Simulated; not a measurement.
An input:

```yaml
crystal:
  lattice:
    - [3.0349882843, 0.0, 0.0]
    - [0.0, 3.0349882843, 0.0]
    - [0.0, 0.0, 3.0349882843]
  atoms:
    - { symbol: Mg, position: [0.0, 0.0, 0.0] }
hamiltonian:
  xc: lda
  pseudopotentials:
    kind: paw
    paw:
      Mg: "pseudopotentials/Mg.paw"
basis:
  ecutwfc: 420
  fft_grid_basis: typed
kpoints:
  mp_grid: { grid: [12, 12, 12], shift: [0, 0, 0] }
magnetization:
  spin_polarized: false
scf:
  occupations: { method: fermi_dirac, width: 0.1 }
  lower_state_search: "off"
output:
  stress: true
  write_density: true
  write_potential: true
  elf: true
  volumetric_format: npy
```

and its output:

```
Warning: the record states the generating functional pbe (its physics header spells it `PBE`), which answers neither for hamiltonian.xc's functional nor for the lda family's — results may be inconsistent (PPs are generated against a specific XC)
Engine: dft, x86_64-unknown-linux-gnu
Pseudopotentials: kind: paw
Pseudopotential: Mg, paw, valence charge 10, recommended cutoff 420 eV (normal) 
Functional definition: SPW92
  exchange = slater_x
  correlation = pw_c
Crystal: 1 atoms, lattice volume = 27.956 Å³
Basis set: ecut = 420 eV, 515 PW (Γ)
Bands: 9, of which v1, the nominal top of the filled ones, is band 5 counted from 1 (4 counted from 0)
Symmetry: 48 space group operations
Space group: Pm-3m (ITA 221), of the structure as read, at distance tolerance 3.0e-5 Å
k-points: 84 of 1728
Non-local potential: Mg, projectors of the file, l = 0: 3, l = 1: 2, l = 2: 1
PAW form: soft (Blöchl's): semilocal exchange-correlation on the pseudo side does not see the compensation charge
PAW frozen core: Mg, regenerated for the run's functional, and the local potential with it (the file was generated under x = pbe(κ = 0.804, μ = 0.2195149727645171), c = pbe(β = 0.06672455060314922))
PAW one-centre angular grid: Mg, 110 points (default); XC on 64 Gauss nodes
Initial density: superposition of atomic densities (neutral atoms: chi_scale 0, normalization atom), corrected by the library's trained network
Initial wavefunctions: pseudopotential atomic-orbital guess
Functional: x = slater, c = lda
SCF iter   1: F=—  HF=-1901.213339 eV  |F-HF|=—  |Δ(HF+E_count)|=         —  Δρ=5.53e-3  dr2=4.11e-3  ethr=1.77e-3  ⟨swp⟩=5.9  Hψ=5488  notcnv=0
SCF iter   2: F=—  HF=-1901.209971 eV  |F-HF|=—  |Δ(HF+E_count)|=   3.37e-3  Δρ=2.47e-3  dr2=1.43e-3  ethr=4.11e-5  ⟨swp⟩=2.3  Hψ=1818  notcnv=0
SCF iter   3: F=—  HF=-1901.209466 eV  |F-HF|=—  |Δ(HF+E_count)|=   5.05e-4  Δρ=3.99e-4  dr2=7.15e-5  ethr=1.43e-5  ⟨swp⟩=2.1  Hψ=1083  notcnv=0  defer=1
SCF iter   4: F=—  HF=-1901.209455 eV  |F-HF|=—  |Δ(HF+E_count)|=   1.06e-5  Δρ=5.48e-5  dr2=4.26e-7  ethr=7.15e-7  ⟨swp⟩=1.3  Hψ=777  notcnv=0  defer=1
iter 5 did not close the SCF: its close was put off for the readings that it lacked (scf_convergence_deferred on its scf_iter line)
SCF iter   5: F=-1901.209455 eV  HF=-1901.209455 eV  |F-HF|=3.12e-8  |Δ(HF+E_count)|=   2.99e-7  Δρ=1.07e-5  dr2=1.31e-8  ethr=4.26e-9  ⟨swp⟩=2.0  Hψ=1177  notcnv=0  defer=1
SCF iter   6: F=-1901.209455 eV  HF=-1901.209455 eV  |F-HF|=4.29e-10  |Δ(HF+E_count)|=   1.89e-8  Δρ=1.26e-6  dr2=1.74e-10  ethr=1.31e-10  ⟨swp⟩=4.9  Hψ=3701  notcnv=0
SCF 1 converged in 6 iterations: F = -1901.209455 eV  dr2 = 1.74e-10
SCF converged after 6 iterations
Free energy (F): -1901.209455 eV
Harris-Foulkes:  -1901.209455 eV  (|F-HF|=4.29e-10)
Internal energy: -1901.193202 eV  (E = F + TS)
E sigma→0 (E₀):  -1901.201328 eV
Entropy (-TS):   -0.016252 eV (-16.252 meV/atom)
Fermi energy:    3.875947 eV
--- Per-component energies (eV) ---
  E_band       = -374.679064
  E_kinetic    = 74.390287
  E_local      = -1720.268971  (includes V_loc(G=0)·N_el)
  E_nonlocal   = 97.119250
  E_hartree    = 619.779896
  E_xc         = -27.527767
  E_vxc        = -35.780055  (∫ρ·V_xc dr)
  E_paw        = -271.751773  (= ΣΔE_a)
  E_vpaw       = -29.698784  (= ΣTr[D̂ρ^β])
  E_aug_tail   = 0.000000  (compensation charges beyond the density's cutoff)
  E_ewald      = -673.084605
  E_core_change = 0.150479  (= ΣΔE_core)
  E_smearing   = -0.016252  (= −TS)
  E_closure    = 0.000000  (closes the sum)
  Σ components = -1901.209455   (vs F -1901.209455, Δ=0.00e0)
--- Stress (GPa, compression-positive) ---
       -1.611625      -0.000000      -0.000000
       -0.000000      -1.611625       0.000000
       -0.000000       0.000000      -1.611625
  P = ⅓ Tr σ = -1.6116 GPa (-16.116 kbar)
--- Band table (eV; the first three rows and the last of 84) ---
  k-point 0: bands = ["-71.6416", "-39.0552", "-39.0552", "-39.0552", "-2.1808", "11.9792", "11.9792", "13.2092", "13.2092"]
  k-point 1: bands = ["-71.6415", "-39.0572", "-39.0550", "-39.0550", "-2.0677", "10.4816", "12.0772", "13.3035", "13.3035"]
  k-point 2: bands = ["-71.6411", "-39.0626", "-39.0546", "-39.0546", "-1.7293", "8.4982", "12.3668", "13.5867", "13.5867"]
  k-point 83: bands = ["-71.6354", "-39.0788", "-39.0788", "-39.0788", "8.3051", "8.3051", "8.3051", "9.6654", "9.6654"]
```

Cost: the run behind this took 0.82 s of wall time on 2 threads (processor not recorded). The program was a development build.
